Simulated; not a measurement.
## SbAs, one cell by several methods

```yaml
crystal:
  lattice:
    - [3.90995, 0.00000, 0.00000]
    - [-1.95497, 3.38612, 0.00000]
    - [0.00000, 0.00000, 3.79932]
  atoms:
    - { symbol: Sb, position: [0.00000, 0.00000, 0.00000] }
    - { symbol: As, position: [0.33333, 0.66667, 0.50000] }
```

Atoms are numbered in the order listed.

The structure comes from a relaxation in the same program, started in the WC type, and has space group P-6m2. Whether it is a known phase or the ground state wasn't checked.

Spin–orbit coupling is left out, though it moves levels of the heavy atoms by tenths of an eV or more.

All numbers are computed: DFT, PBE, PAW with the program's default frozen-core files, scalar-relativistic; DFT, PBE, all-electron PAW with datasets made for the crystal, scalar-relativistic; DFT, PBE, all-electron LAPW, scalar-relativistic.

For PAW: a Γ-centred 13×13×12 k mesh, Fermi–Dirac smearing of 0.03 eV, cutoff 420 eV, no spin polarisation. The crystal-made all-electron datasets (AE datasets) take a cutoff of 180 eV at this cell. LAPW targets a basis error of 0.5 meV/atom. The runs share mesh, smearing and spin set-up. Plane-wave (PAW) pressures include the program's estimate of the Pulay term.

Stress and pressure are positive in compression.

Spin–orbit coupling is left out, which moves gradients at and beside heavy atoms by some per cent and at worst by a factor of two.

In a metal, gradients converge slowly with the k mesh: the values move by tens of per cent from one mesh to another, at times in sign, so only the comparison on one mesh counts.

Levels count from the Fermi level.

| quantity | PAW | AE datasets | LAPW |
| --- | --- | --- | --- |
| pressure (GPa) | 0.04 | 0.04 | 0.05 |
| highest filled level at Γ (eV) | -1.317 | -1.317 | -1.317 |
| lowest empty level at Γ (eV) | 2.247 | 2.246 | 2.246 |
| highest filled level at K (eV) | -0.208 | -0.208 | -0.208 |
| lowest empty level at K (eV) | 0.773 | 0.772 | 0.773 |
| highest filled level at L (eV) | -0.006 | -0.007 | -0.007 |
| lowest empty level at L (eV) | 2.244 | 2.243 | 2.243 |
| field gradient Vzz at Sb1 (10²¹ V/m²) | 3.88 | 3.77 | – |
| field gradient Vzz at As2 (10²¹ V/m²) | 4.12 | 4.10 | – |

PAW's pressure differs from the LAPW value by about 0.01 GPa or less.

Run times: 3 timed runs behind this (inputs of 2 atoms) took 29 s to 2.2 min of wall time each, on one thread of Arm Neoverse N1. Launch command: `dft run input.yaml --threads 1 --pin off --max-ram 2048MiB --backend cpu --events-out ev --progress --plain --runs-dir out`. The hosts were shared, so the times are rough. The program was a development build.
